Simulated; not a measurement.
# A series in volume per atom on ZnS

Periodic Kohn-Sham DFT of a crystal at fixed atoms; pressure and stress are positive in compression; the energy is the free energy less that of spherical unpolarised free atoms; site moments are those in the method's own spheres, positive along +z. The results are calculated, by an electronic-structure code.

Cell of the first row (space group Fm-3m, No. 225):
```
CELL_PARAMETERS angstrom
0.00000 2.50850 2.50850
2.50850 0.00000 2.50850
2.50850 2.50850 0.00000
ATOMIC_POSITIONS crystal
Zn 0.00000 0.00000 0.00000
S 0.50000 0.50000 0.50000
```

Settings of every row: method frozen-core PAW; functional PBE; relativity scalar; k mesh 15x15x15; filling fermi-dirac; smearing width 0.05 eV; wave cutoff 420 eV; paw set soft_2.

Atom start moment: 0 on all atoms.

Limits: the cell comes from a prototype or a list of computed structures and needn't be the stable phase.

| row | volume per atom (Å³) | pressure (GPa) |
| --- | --- | --- |
| 1 | 15.784 | 4.977 |
| 2 | 16.2 | 2.327 |
| 3 | 16.615 | 0.018 |
| 4 | 17.03 | ? |
| 5 | 17.446 | -3.748 |

Question: what pressure should row 4 give?

Worked fit of pressure. Take u = (V_r/V)^(2/3) − 1 with V_r = 16.407 Å³ an atom, which is twice the finite (Eulerian) strain; such expansions in the strain, on which the Birch-Murnaghan equation of state is built, carry the rest volume and the bulk modulus. The shown rows have u = 0.02614, 0.0085, -0.00836, -0.04011. Least squares give pressure = 1.136 + 136.997 × u + 379.83 × u² GPa; a straight line predicts inner rows, each left out in turn, worse (root mean square 0.26 against 0.0019 GPa). The rows lie off it by 0.000, -0.001, 0.001, 0.000. The pressure vanishes at u = -0.0085, or V = 16.62 Å³ an atom, and there the bulk modulus at fixed shape and fractions is B = −V dP/dV = (2/3)(1 + u) dP/du = 86.3 GPa. The withheld row has u = -0.02454, so the fit gives 1.136 + 136.997 × (-0.02454) + 379.83 × (-0.02454)² = -1.997 GPa.

The calculation gave -1.995 GPa. The fit lies 0.002 GPa (0.023 % of the column's range) below it; its largest miss of a shown row is 0.001 GPa.

Timing: 5 timed runs behind this (inputs of 2 atoms) took 4.1 to 18 s of wall time each (median 5 s), on one thread (processor not recorded). The program was a development build.
